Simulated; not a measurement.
Notes on K2PdF6

```
CELL_PARAMETERS angstrom
2.88790 5.00199 0.00000
-2.88790 5.00199 0.00000
0.00000 0.00000 4.50065
ATOMIC_POSITIONS crystal
Pd 0.00000 0.00000 0.00000
F 0.32540 0.83730 0.22990
F 0.83730 0.32540 0.22990
F 0.83730 0.83730 0.22990
F 0.16270 0.16270 0.77010
F 0.16270 0.67460 0.77010
F 0.67460 0.16270 0.77010
K 0.33330 0.33340 0.29550
K 0.66670 0.66660 0.70450
```

Single point with PBE, no spin polarisation. Cutoff 420 eV, PAW datasets, 5×5×6 Γ-centred k mesh, fermi-dirac filling (width 0.1 eV).

Which orbitals make up the band edges?

Within 0.7 eV of the edges, the states project mainly on F p (54 %) and Pd d (44 %) below the gap and on Pd d (48 %) and F p (47 %) above it.

Is it stable against the elements?

-2.10 eV an atom against the elements' usual phases (free molecules for gases, crystals otherwise, with no correction for O₂ or N₂), so it is bound against them; other compounds may still compete. Relaxing would lower it.

What do density and ELF say about some of the short contacts?

Pd–F at 1.93 Å: least valence density 0.85 e/Å³ and ELF 0.21 there. K–F at 2.73 Å: least valence density 0.09 e/Å³ and ELF 0.02 there, a closed-shell (ionic or weak) contact. These are pseudo-fields; inside the PAW spheres they differ from the all-electron ones.

Where is the largest force?

The largest is on K8 (and as large on other atoms): 0.14 eV/Å, components (0.00, 0.00, -0.14). It makes 141° with the line to a nearest neighbour, F6 at 2.73 Å, pointing away from it.

Is there a gap, and of what kind?

The gap is 2.10 eV, indirect (the least direct gap found is 2.10 eV). A semilocal functional usually gives too small a gap.

Origin: a known structure type with other elements, at an estimated volume, so it need not be a known compound.

Cost: the run behind this (9 atoms in its input) took 56 s (wall time) on one thread (processor not recorded). The program was a development build.
